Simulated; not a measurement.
Method: DFT PBE, scalar-relativistic, plane waves, PAW. All cells share a 420 eV cutoff and Γ-centred k meshes spaced at most about 0.3 Å⁻¹ (about 0.25 or finer for metals, 2π included). No spin polarisation.

Temperature and zero-point effects are left out.

Question: Order these relaxed structures of BeCdTe4 by energy, lowest first, with the energy over the lowest of them.
A. Space group F-43m (No. 216), cubic, a = 9.021 Å. Be has 12 Te at 3.74 Å and 4 Cd at 3.91 Å (long against the sum of covalent radii); Cd is surrounded by 12 Te at 3.74 Å and 4 Be at 3.91 Å; Te is surrounded by 6 Te at 3.19 Å, 3 Cd at 3.74 Å and 3 Be at 3.74 Å.
B. Space group P-6m2 (No. 187), hexagonal, a = 3.885 Å, c = 12.395 Å. Be has 6 Te at 2.68 Å; around Cd lie 6 Te at 3.01 Å; Te on its first site is surrounded by 3 Be at 2.68 Å and 1 Te at 2.94 Å; around Te on its second site lie 3 Cd at 3.01 Å.

Answer: B (0 meV/atom), A (660 meV/atom). Counting Te atoms around Be and Cd (those within 1.25 times the shortest such distance or 1.15 times the sum of covalent radii, 1.27 where that leaves under three; the shortest distance is added where it exceeds 1.18 times the sum of covalent radii): B has Be 6, Cd 6; A has Be 12 from 3.7 Å, Cd 12 from 3.7 Å. B holds Te–Te pairs (shortest 2.94 Å); in A the shortest Te–Te distance is 3.19 Å, near bonding range too. Both come from invented guesses. Even the lowest of the cells shown lies +0.09 eV/atom against the elements.

No dispersion correction is applied, so the spacing and binding between layers, chains or molecules are poorly described (P-6m2), and this can change margins and order among such cells. Spin–orbit coupling, which can matter for Te, is left out. Be atoms have no neighbour within bonding distance in F-43m, so such a cell has in effect fallen apart. Cells relaxed within their symmetry can be saddle points. Some structure types and database cells were kept out of the candidates from the start, so a known form may be missing.
